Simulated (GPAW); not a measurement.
Crystal: CuO.

```xyz
4
Lattice="3.4221 0.0000 0.0000 0.0000 3.4221 0.0000 0.0000 0.0000 4.2605" Properties=species:S:1:pos:R:3 pbc="T T T"
Cu    0.0000    1.7110    0.0000
Cu    1.7110    0.0000    2.1302
O     0.0000    0.0000    1.0651
O     0.0000    0.0000    3.1953
```

Measurements of this composition are mostly on another form, of space group No. 15.

Base run:

* Program: GPAW 26.7.0
* Functional: RPBE
* Potentials or basis: the program's PAW data sets (release 1.2.1) made for this functional
* Cutoff: 800 eV
* Basis: pw
* k mesh: 6 × 6 × 5
* Occupations: fermi-dirac, width 0.05 eV
* Spin: no spin polarisation

Its results: pressure 3.0 GPa.

After a change of settings the same cell gave: pressure -13.2 GPa. Which change was it?
A. functional from RPBE to LDA
B. functional from RPBE to SCAN; potentials or basis from the program's PAW data sets (release 1.2.1) made for this functional to GPAW PAW data sets (gpaw-data 1.2.1)
C. functional from RPBE to r2SCAN; potentials or basis from the program's PAW data sets (release 1.2.1) made for this functional to GPAW PAW data sets (gpaw-data 1.2.1)
D. functional from RPBE to BLYP; potentials or basis from the program's PAW data sets (release 1.2.1) made for this functional to PAW data sets generated in the run's folder for this functional

A.

LDA binds more tightly than RPBE, so the same cell stands under less pressure.

Caveats: with this Cu data set, volumes or pressures lay over 1.5 % or 2 GPa off other programs in two to four cells of ten; the run has no spin polarisation.

Time and hardware: 9 timed runs behind this (inputs of 4 atoms) took 3.3 to 10 min of wall time each (median 3.7 min), on one thread of Intel Xeon Platinum 8259CL (Skylake/Cascade Lake). For example: PBE band structure, 3.5 min; RPBE band structure, 3.5 min; BLYP band structure, 3.7 min; LDA band structure, 4.1 min; r2SCAN band structure, 9.4 min; SCAN band structure, 10 min. This isn't a like-for-like benchmark. The hosts were shared, so the times are rough.
